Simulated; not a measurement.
# BaTe: stable or not

It was reached by relaxing an invented guess, and it needn't be the stable form of this composition.

The calculation used DFT PBE, scalar-relativistic, plane waves, PAW. Plane waves to 420 eV, a 9×9×6 mesh through Γ for the 2-atom cell and 0.02 eV Gaussian smearing; no spin polarisation.

```
Ba Te
1.0
     4.80679    0.00000    0.00000
    -2.40340    4.16280    0.00000
     0.00000    0.00000    4.40909
Ba Te
1 1
Direct
  0.33333 0.66667 0.50000
  0.00000 0.00000 0.00000
```

The zero of energy is the elements' standard structures at the same level; no fitted shifts are applied.

**Question.** These tests were run: energy against the elements; random kick, then relaxation without symmetry; phonons on a 2×2×2 q mesh. What do they show?

**Answer.**

```json
{"test": "energy against the elements", "result": "−1.702 eV/atom"}
{"test": "random kick, then relaxation without symmetry", "result": "returns"}
{"test": "phonons on a 2×2×2 q mesh", "result": "no imaginary mode on the mesh"}
```

It fails none of these tests. Other phases of the system weren't compared here, so this isn't yet thermodynamic stability.

Spin–orbit coupling, which can matter for Te, is left out. The reference form of Te is held partly by dispersion forces, which this level lacks. The kick test ran on a coarse mesh. The run for the phonons used a 10×10×6 k mesh.

Wall-clock times, where recorded: PBE single point (2 atoms), 2.4 s; PBE cell relaxation (2 runs, 2 atoms), 18 to 24 s each; PBE phonon run, 8 min. They ran on one thread of Arm Neoverse V2. Launch command: `dft run input.yaml --threads 1 --pin off --max-ram 2048MiB --backend cpu --events-out ev --progress --plain --runs-dir out`. This isn't a like-for-like benchmark. The hosts were shared with other jobs. The program was a development build.
